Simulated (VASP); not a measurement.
Crystal: PbSe2.

```
CELL_PARAMETERS angstrom
2.00317 1.15653 5.67098
-2.00317 1.15653 5.67098
0.00000 -2.31306 5.67098
ATOMIC_POSITIONS crystal
Pb 0.99872 0.99872 0.99872
Se 0.43980 0.43980 0.43980
Se 0.22815 0.22815 0.22815
```

The cell was built by a generator and needn't be a form met in nature.

Base run:

```yaml
Program: VASP 6.6.1
Functional: PBEsol
Potentials_or_basis: VASP PAW PBE potentials, release 64 (Pb_d, Se)
Cutoff: 520 eV
k_mesh: 6 × 6 × 6
Occupations: fermi-dirac, width 0.02 eV
Spin: no spin polarisation
```

Its results: pressure -0.8 GPa; largest force 0.242 eV/Å.

Problem. The run is repeated on the same cell with these changes: k mesh from 6 × 6 × 6 to 8 × 8 × 1; further incar settings from ALGO = Fast; EDIFF = 1e-06; NBANDS = 20 to ALGO = Normal; EDIFF = 1e-06; NBANDS = 20; ISYM = 0. What comes out?

Solution. Pressure -1.8 GPa; largest force 0.927 eV/Å.

Caveats: some runs use coarse meshes; the PAW data sets were made with another functional, which shifts forces and pressure a little.

Of two timed runs behind this (PBEsol single point; inputs of 3 atoms), the shorter needed 48 s of wall time and the longer 59 s, on one MPI rank of Intel Xeon 6975P-C (Granite Rapids). Launch command: `mpirun -np 1 vasp_std > vasp.out`. The hosts were shared with other jobs, which can slow a run.
